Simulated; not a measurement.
Cu Kα1 powder pattern (kinematic, no thermal factors).
2θ (°) (relative intensity): 25.35 (20), 36.16 (100), 44.68 (6), 52.07 (18), 58.77 (9), 65.03 (36), 76.73 (11), 82.34 (5), 87.89 (16)

The pattern is computed from a structure relaxed with DFT PBE, scalar-relativistic, plane waves, PAW, and for the lanthanide a 4f-in-core norm-conserving potential. No spin polarisation. Its elements are Tm, Zn.

Q: Give the structure.

A: TmZn.
Space group Pm-3m (No. 221). a = 3.510 Å, b = 3.510 Å, c = 3.510 Å, α = 90.00°, β = 90.00°, γ = 90.00°
```csv
atom,site,symmetry,x,y,z
Tm,1b,m-3m,0.5000,0.5000,0.5000
Zn,1a,m-3m,0.0000,0.0000,0.0000
```

A pattern alone doesn't exclude other cells with like lines; this is the one computed.

The cell was reached from a generator's guess, though it ends in a space group that the Crystallography Open Database lists for this formula.

The lanthanide is trivalent by construction, without f bands, f moments or other valences.

Wall-clock times with 2 atoms in the input, where recorded: PBE single point, 68 s; PBE cell relaxation, 98 s. They ran on one thread of Intel Xeon at 2.5 GHz (Skylake/Cascade Lake). This isn't a like-for-like benchmark. The hosts were shared, so the times are rough. The program was a development build.
